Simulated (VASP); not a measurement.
# GW on GaN, part 2 of 4

How does the gap of GaN change from the starting functional to GW? The cell is of the wurtzite type, one of the forms listed for this formula. The start is a cell from a database of measured crystal structures.

VASP 6.6.1, plane waves and PAW; the level of theory is named at each step.

So far. Step 2 (Relaxation): At LDA, with these data sets, the largest force is down to 5.7e-4 eV/Å.

The database entry behind the starting cell differs from later determinations by our own check (about 0.3 % short, ideal inner coordinate), so it need not match the best structure at ambient conditions.

## 3. Ground state

This step: LDA; plane waves and PAW (Ga_d_GW, N_GW) (VASP 6.6.1).

The orbitals come from a self-consistent LDA run with a tight EDIFF and a narrow smearing. KPOINTS_OPT adds the bands along a path, which shows whether the mesh holds the band edges.

Input file INCAR:

```
SYSTEM = GaN
PREC = Accurate
ENCUT = 450
EDIFF = 1E-08
NELM = 100
ISMEAR = 0
SIGMA = 0.01
LREAL = .FALSE.
ALGO = Normal
GGA = CA
NBANDS = 24
LORBIT = 11
LWAVE = .TRUE.
LCHARG = .FALSE.
KPAR = 8
```

Input file POSCAR:

```
GaN
1.0
    3.1800000000      0.0000000000      0.0000000000
   -1.5900000000      2.7539607840      0.0000000000
    0.0000000000      0.0000000000      5.1660000000
Ga N
2 2
Direct
    0.6666666667      0.3333333333      0.4989852932
    0.3333333333      0.6666666667      0.9989852932
    0.6666666667      0.3333333333      0.8760147068
    0.3333333333      0.6666666667      0.3760147068
```

Input file KPOINTS:

```
Automatic mesh
0
Gamma
6 6 4
0 0 0
```

Input file KPOINTS_OPT:

```
Line mode
12
Line-mode
Reciprocal
  0.00000000   0.00000000   0.00000000 GAMMA
  0.50000000   0.00000000   0.00000000 M

  0.50000000   0.00000000   0.00000000 M
  0.33333333   0.33333333   0.00000000 K

  0.33333333   0.33333333   0.00000000 K
  0.00000000   0.00000000   0.00000000 GAMMA

  0.00000000   0.00000000   0.00000000 GAMMA
  0.00000000   0.00000000   0.50000000 A

  0.00000000   0.00000000   0.50000000 A
  0.50000000   0.00000000   0.50000000 L

  0.50000000   0.00000000   0.50000000 L
  0.33333333   0.33333333   0.50000000 H

  0.33333333   0.33333333   0.50000000 H
  0.00000000   0.00000000   0.50000000 A

  0.50000000   0.00000000   0.50000000 L
  0.50000000   0.00000000   0.00000000 M

  0.33333333   0.33333333   0.00000000 K
  0.33333333   0.33333333   0.50000000 H
```

The projector-augmented-wave data sets are Ga_d_GW and N_GW (LDA family, release 64).

On the command line:

```
mpirun -np 8 vasp_std
```

The program printed:

```text
[banner, memory and clock lines left out]
running    8 mpi-ranks, on    1 nodes
 distrk:  each k-point on    1 cores,    8 groups
 distr:  one band on    1 cores,    1 groups

 POSCAR found type information on POSCAR GaN
 POSCAR found :  2 types and       4 ions
 [... a notice as in an earlier step ...]

 LDA part: xc-table for (Slater(with rela. corr.)+CA(PZ))
 , standard interpolation
 POSCAR, INCAR and KPOINTS ok, starting setup
 FFT: planning ... GRIDC
 FFT: planning ... GRID_SOFT
 FFT: planning ... GRID
 WAVECAR not read
 entering main loop
       N       E                     dE             d eps       ncg     rms          rms(c)
DAV:   1     0.385953670726E+03    0.38595E+03   -0.18554E+04  1008   0.233E+03
DAV:   2     0.199702478661E+02   -0.36598E+03   -0.35275E+03  1168   0.543E+02
DAV:   3    -0.298811726266E+02   -0.49851E+02   -0.49328E+02  1216   0.236E+02
DAV:   4    -0.318830288817E+02   -0.20019E+01   -0.19981E+01  1360   0.564E+01
DAV:   5    -0.319297506166E+02   -0.46722E-01   -0.46714E-01  1280   0.786E+00    0.158E+01
DAV:   6    -0.279406010065E+02    0.39891E+01   -0.12931E+01  1936   0.628E+01    0.736E+00
DAV:   7    -0.279438608445E+02   -0.32598E-02   -0.11819E+00  1320   0.120E+01    0.460E+00
DAV:   8    -0.279063752411E+02    0.37486E-01   -0.23608E-01  1696   0.715E+00    0.930E-01
DAV:   9    -0.278914624241E+02    0.14913E-01   -0.68917E-02  1640   0.554E+00    0.106E-01
DAV:  10    -0.278918130133E+02   -0.35059E-03   -0.57933E-03  1552   0.952E-01    0.360E-02
DAV:  11    -0.278918353566E+02   -0.22343E-04   -0.16550E-04  1560   0.216E-01    0.105E-02
DAV:  12    -0.278918353107E+02    0.45878E-07   -0.14329E-05  1440   0.110E-01    0.499E-03
DAV:  13    -0.278918349625E+02    0.34816E-06   -0.36857E-06  1488   0.224E-02    0.606E-04
DAV:  14    -0.278918349389E+02    0.23665E-07   -0.13616E-07  1528   0.536E-03    0.410E-04
DAV:  15    -0.278918349236E+02    0.15220E-07   -0.87437E-09   904   0.160E-03    0.256E-04
DAV:  16    -0.278918349149E+02    0.87075E-08   -0.10797E-08   768   0.212E-03
   1 F= -.27891835E+02 E0= -.27891835E+02  d E =-.311940E-69
 Start KPOINTS_OPT (optional k-point list driver)
k-point batch [1-21\108]
       N       E                     dE             ncg
DAV:   1     0.464434350133E+04   -0.15356E+05     1008
DAV:   2    -0.275781999645E+04   -0.74022E+04     1072
DAV:   3    -0.378234155245E+04   -0.10245E+04     1304
DAV:   4    -0.382230660806E+04   -0.39965E+02     1288
DAV:   5    -0.382367415213E+04   -0.13675E+01     1384
DAV:   6    -0.382372689973E+04   -0.52748E-01     1408
DAV:   7    -0.382372805946E+04   -0.11597E-02     1408
DAV:   8    -0.382372810529E+04   -0.45831E-04     1464
DAV:   9    -0.382372810624E+04   -0.94931E-06     1392
DAV:  10    -0.382372810626E+04   -0.22741E-07      976
DAV:  11    -0.382372810626E+04   -0.19563E-08      920
[...]
k-point batch [106-108\108]
       N       E                     dE             ncg
DAV:   1     0.249436739977E+05   -0.39114E+04      144
DAV:   2     0.238745347659E+05   -0.10691E+04      144
DAV:   3     0.237276797141E+05   -0.14686E+03      192
DAV:   4     0.237221544832E+05   -0.55252E+01      176
DAV:   5     0.237220014409E+05   -0.15304E+00      184
DAV:   6     0.237219912070E+05   -0.10234E-01      216
DAV:   7     0.237219911038E+05   -0.10313E-03      176
DAV:   8     0.237219910969E+05   -0.69726E-05      216
DAV:   9     0.237219910968E+05   -0.45191E-07      176
DAV:  10     0.237219910968E+05   -0.12151E-08      112
 writing wavefunctions
```

Run time: 15 s. Hardware: 8 MPI ranks of AMD EPYC 7R43, shared host; peak memory 1.1 GiB.

OUTCAR, selected parts (step 3):

```text
 Found     21 irreducible k-points:

   k-points           NKPTS =     21   k-points in BZ     NKDIM =     21   number of bands    NBANDS=     24

   dimension x,y,z NGX =    24 NGY =   24 NGZ =   36
   dimension x,y,z NGXF=    48 NGYF=   48 NGZF=   72

   ENCUT  =  450.0 eV  33.07 Ry    5.75 a.u.   5.50  5.50  8.94*2*pi/ulx,y,z

   NELECT =      36.0000    total number of electrons

 E-fermi :   5.0935

 k-point     1 :       0.0000    0.0000    0.0000
  band No.  band energies     occupation
    ...
     14       3.9094      2.00000
     15       3.9094      2.00000
     16       4.9426      2.00000
     17       4.9708      2.00000
     18       4.9708      2.00000
     19       6.9720      0.00000
     20       9.1694      0.00000
     21      14.0919      0.00000
     22      14.7104      0.00000
     23      14.7104      0.00000
    ...

 k-point     2 :       0.1667    0.0000    0.0000
  band No.  band energies     occupation
    ...
     14       2.1954      2.00000
     15       3.2577      2.00000
     16       3.3860      2.00000
     17       4.6485      2.00000
     18       4.7235      2.00000
     19       8.4534      0.00000
     20      10.4414      0.00000
     21      13.0081      0.00000
     22      13.7827      0.00000
     23      15.2946      0.00000
    ...

  Total       -1.5225266     -1.5225266     -1.2394976      0.0000000     -0.0000000      0.0000000
  in kB      -53.9183009    -53.9183009    -43.8951968      0.0000000     -0.0000000      0.0000000
  external PRESSURE =     -50.5772662 kB  Pullay stress =       0.0000000 kB

  energy-cutoff  :      450.00
  volume of cell :       45.24
      direct lattice vectors                 reciprocal lattice vectors
     3.180000000  0.000000000  0.000000000     0.314465409  0.181556688  0.000000000
    -1.590000000  2.753960784  0.000000000     0.000000000  0.363113377  0.000000000
     0.000000000  0.000000000  5.166000000     0.000000000  0.000000000  0.193573364

 POSITION                                       TOTAL-FORCE (eV/Angst)
 -----------------------------------------------------------------------------------
      1.59000      0.91799      2.57776         0.000000     -0.000000      0.000275
     -0.00000      1.83597      5.16076        -0.000000      0.000000      0.000275
      1.59000      0.91799      4.52549        -0.000000      0.000000     -0.000275
     -0.00000      1.83597      1.94249         0.000000     -0.000000     -0.000275
 -----------------------------------------------------------------------------------
    total drift:                               -0.000000     -0.000000     -0.001136

  FREE ENERGIE OF THE ION-ELECTRON SYSTEM (eV)
  ---------------------------------------------------
  free  energy   TOTEN  =       -27.8918349149 eV

  energy  without entropy=      -27.8918349149  energy(sigma->0) =      -27.89183491

 total charge
# of ion       s       p       d       tot
------------------------------------------
    1        0.790   0.921  10.132  11.843
    2        0.790   0.921  10.132  11.843
    3        1.186   2.452   0.000   3.637
    4        1.186   2.452   0.000   3.637
--------------------------------------------------
tot          3.952   6.744  20.264  30.960

[... 3 parts as in an earlier step ...]

[... 7 further parts left out ...]
```

This step gave:

| Quantity | Value |
| --- | --- |
| free energy (TOTEN) | -27.89 eV |
| Fermi energy | 5.093 eV |
| pressure | -5.058 GPa |
| least gap on mesh and path | 2.001 eV |
| least direct gap on mesh and path | 2.001 eV |

The highest empty bands on the path are converged less tightly, to about 0.1 eV. Electronic bands along the path, in eV, zero at the valence-band top; v1 is the highest filled band, c1 the lowest empty one:

```csv
point,v4,v3,v2,v1,c1,c2,c3,c4
Γ,-1.06,-0.03,0.00,0.00,2.00,4.20,9.12,9.74
0.45 of the way,-2.56,-1.91,-0.59,-0.43,4.10,5.82,7.46,8.50
M,-4.29,-2.81,-2.26,-1.01,4.92,5.54,5.96,8.55
0.45 of the way,-4.27,-3.56,-2.39,-1.80,5.56,6.28,6.46,8.42
K,-5.41,-3.04,-3.04,-2.78,5.02,7.77,7.77,8.31
0.45 of the way,-4.02,-2.73,-1.24,-1.08,5.27,6.75,7.16,7.48
Γ,-1.06,-0.03,0.00,0.00,2.00,4.20,9.12,9.74
0.45 of the way,-0.94,-0.94,-0.14,-0.14,3.03,4.30,8.78,9.58
A,-0.54,-0.54,-0.54,-0.54,4.25,4.25,8.37,8.37
0.45 of the way,-2.05,-2.05,-1.22,-1.22,5.25,5.25,7.52,7.52
L,-1.99,-1.99,-1.91,-1.91,4.33,4.33,7.67,7.67
0.45 of the way,-3.12,-3.12,-1.62,-1.62,5.17,5.17,8.00,8.00
H,-4.29,-4.29,-1.49,-1.49,6.38,6.38,7.22,7.22
0.45 of the way,-2.35,-2.35,-1.89,-1.89,5.64,5.64,7.67,7.67
A,-0.54,-0.54,-0.54,-0.54,4.25,4.25,8.37,8.37
jump to L,-1.99,-1.99,-1.91,-1.91,4.33,4.33,7.67,7.67
0.45 of the way,-3.20,-2.54,-1.67,-1.37,4.17,4.96,7.61,7.68
M,-4.29,-2.81,-2.26,-1.01,4.92,5.54,5.96,8.55
jump to K,-5.41,-3.04,-3.04,-2.78,5.02,7.77,7.77,8.31
0.45 of the way,-5.16,-3.21,-2.33,-2.33,5.66,7.25,7.25,8.13
H,-4.29,-4.29,-1.49,-1.49,6.38,6.38,7.22,7.22
```

Of the projections kept (Ga, N), the largest for each band there; the rest of the weight can lie on other orbitals:

```csv
point,v4,v3,v2,v1,c1,c2,c3,c4
Γ,N 0.71,N 0.78,N 0.78,N 0.78,N 0.61,Ga 0.70,N 0.82,Ga 1.00
M,N 0.53,N 0.65,N 0.63,N 0.72,Ga 0.88,Ga 0.58,Ga 0.51,N 0.65
K,N 0.54,N 0.60,N 0.60,N 0.62,Ga 0.88,N 0.57,N 0.57,N 0.73
Γ,N 0.71,N 0.78,N 0.78,N 0.78,N 0.61,Ga 0.70,N 0.82,Ga 1.00
A,N 0.74,N 0.74,N 0.74,N 0.74,N 0.54,N 0.54,Ga 0.62,Ga 0.62
L,N 0.67,N 0.67,N 0.68,N 0.68,Ga 0.72,Ga 0.72,Ga 0.76,Ga 0.76
```

The electronic bands as a text plot (rows in eV, shown from -7.2 to 7.2 only):

```
    6.9 |    +     +   + +                     +           +   ++
    6.3 |     ++  +     + ++                  +++           +  ++
    5.7 |   ++++++++    +   +                +   +++++        +
    5.1 |  +  ++++  ++++ +           +++    +             ++++
    4.5 |++  +            +  +  +++++   ++++          ++++ +
    3.9 |   +              +  ++  +                      ++
    3.3 |  +                +   ++
    2.7 | +
    2.1 |+                   +++
    1.5 |
    0.9 |
    0.3 |
   -0.3 |*****             *********                    *
   -0.9 |** ******       **  *********                **   **
   -1.5 |***  *   *     ** ***  *     ***  *******  **   **     *
   -2.1 |  *** *****   *  * *    *   *******      ****   * **  *
   -2.7 |   * **** ***** * **               *     *       *****
   -3.3 |    *    * *** * **      *          *   *        *   **
   -3.9 |   *      *   * **        ***        * *     ***  *    *
   -4.5 |    *******   ***        *   *        *    **      *   *
   -5.1 |     ******* *                *           *         ***
   -5.7 |           *****        *      *        **        ****
   -6.3 |   ********     ***    *        *   ****        ** *  **
   -6.9 |***                ****          ***            ***
         Γ      M    K        Γ   A       L    H       A|L M|K  H
```

The cell has a gap of 2.00 eV on mesh and path and a pressure of -5.1 GPa, which holds the misfit of the given cell and coordinates with this functional, and any error of cutoff, mesh and data sets. Spin-orbit coupling is left out, which can shift or reorder these edges.

## 4. Empty bands, pseudo set GW light

The next step needs empty bands that the ground-state run didn't converge, so the Hamiltonian is diagonalised exactly for NBANDS bands, in a single step. LOPTICS writes the k-derivatives of the orbitals (WAVEDER), which give the long-wavelength limit of the screening.

Input file INCAR:

```
SYSTEM = GaN
PREC = Accurate
ENCUT = 450
ISMEAR = 0
SIGMA = 0.01
LREAL = .FALSE.
GGA = CA
NBANDS = 296
ALGO = Exact
NELM = 1
LWAVE = .TRUE.
LCHARG = .FALSE.
LOPTICS = .TRUE.
NEDOS = 1000
CSHIFT = 0.1
```

POSCAR is that of step 3.

KPOINTS is that of step 3.

On the command line:

```
mpirun -np 8 vasp_std
```

The program printed:

```text
[banner, memory and clock lines left out]
running    8 mpi-ranks, on    1 nodes
 distrk:  each k-point on    8 cores,    1 groups
 distr:  one band on    1 cores,    8 groups

 POSCAR found type information on POSCAR GaN
 POSCAR found :  2 types and       4 ions
 [... a notice as in an earlier step ...]

 LDA part: xc-table for (Slater(with rela. corr.)+CA(PZ))
 , standard interpolation
 found WAVECAR, reading the header
  number of bands has changed, file:    24 present:   296
  trying to continue reading WAVECAR, but it might fail
 POSCAR, INCAR and KPOINTS ok, starting setup
 FFT: planning ... GRIDC
 FFT: planning ... GRID_SOFT
 FFT: planning ... GRID
 reading WAVECAR
 random initialization beyond band           24
 the WAVECAR file was read successfully
 initial charge from wavefunction
 entering main loop
       N       E                     dE             d eps       ncg     rms          rms(c)
DIA:   1    -0.278918349208E+02   -0.27892E+02    0.00000E+00     0   0.000E+00
   1 F= -.27891835E+02 E0= -.27891835E+02  d E =-.150435E-43
 writing wavefunctions
 optical routines
 imaginary and real dielectric function
 recalculating local potential from charge density
 direction            1
 direction            2
 direction            3
```

Run time: 16 s. Hardware: 8 MPI ranks; peak memory 1.3 GiB; 2 min of CPU time.

From OUTCAR (step 4):

```text
 Found     21 irreducible k-points:

   k-points           NKPTS =     21   k-points in BZ     NKDIM =     21   number of bands    NBANDS=    296

   NELECT =      36.0000    total number of electrons

 E-fermi :   5.0663

 k-point     1 :       0.0000    0.0000    0.0000
  band No.  band energies     occupation
    ...
     14       3.9094      2.00000
     15       3.9094      2.00000
     16       4.9426      2.00000
     17       4.9707      2.00000
     18       4.9707      2.00000
     19       6.9720      0.00000
     20       9.1694      0.00000
     21      14.0919      0.00000
     22      14.7104      0.00000
     23      14.7104      0.00000
    ...

 k-point     2 :       0.1667    0.0000    0.0000
  band No.  band energies     occupation
    ...
     14       2.1953      2.00000
     15       3.2577      2.00000
     16       3.3860      2.00000
     17       4.6485      2.00000
     18       4.7234      2.00000
     19       8.4533      0.00000
     20      10.4414      0.00000
     21      13.0081      0.00000
     22      13.7827      0.00000
     23      15.2946      0.00000
    ...

  Total       -1.5293660     -1.5293660     -1.2463218      0.0000000      0.0000000     -0.0000000
  in kB      -54.1605099    -54.1605099    -44.1368684      0.0000000      0.0000000     -0.0000000
  external PRESSURE =     -50.8192960 kB  Pullay stress =       0.0000000 kB

 POSITION                                       TOTAL-FORCE (eV/Angst)
 -----------------------------------------------------------------------------------
      1.59000      0.91799      2.57776         0.000000      0.000000      0.000269
     -0.00000      1.83597      5.16076         0.000000     -0.000000      0.000269
      1.59000      0.91799      4.52549        -0.000000     -0.000000     -0.000269
     -0.00000      1.83597      1.94249        -0.000000      0.000000     -0.000269
 -----------------------------------------------------------------------------------
    total drift:                               -0.000000     -0.000000     -0.001111

  FREE ENERGIE OF THE ION-ELECTRON SYSTEM (eV)
  ---------------------------------------------------
  free  energy   TOTEN  =       -27.8918349208 eV

  energy  without entropy=      -27.8918349208  energy(sigma->0) =      -27.89183492

 plasma frequency squared (from intraband transitions) (eV^2)
  --------------------------------------------------------------------------------------
       0.000       0.000       0.000
      -0.000       0.000       0.000
       0.000       0.000       0.000

[... 8 parts as in an earlier step ...]

[... 5 further parts left out ...]
```

The gap is read on the k-mesh alone, so it is an upper bound where the band edges lie off the mesh.

A gap read on the k-mesh alone can miss the band edges.

This step gave:

| Quantity | Value |
| --- | --- |
| gap on the k-mesh | 2.001 eV |
| least direct gap on the k-mesh | 2.001 eV |

WAVECAR now holds 296 bands for 36 electrons. Its independent-particle dielectric tensor has xx, yy, zz = 6.4, 6.4, 6.4 on this mesh, which isn't tested for convergence in mesh or bands and lacks local fields.

(Part 2 of 4 ends here.)

[Lines on the potential files, build, host, timing and source positions are cut from VASP's logs without a mark.]

[Logs are printed without paths, hosts, clocks, repeated set-up lines and the standing remarks that a program may print on its own settings, such as how far it seeks lower states.]

[Hosts, paths, dates, database ids (printed as entryN), source tags and the programs' standing remarks are cut or masked in the printed files.]

[Pressures printed for these runs are not shown converged in the cutoff: they can be off by several GPa and have the wrong sign.]

[In band tables of VASP the shares of atoms and orbitals are scaled to a sum of 1 inside the atoms' spheres.]
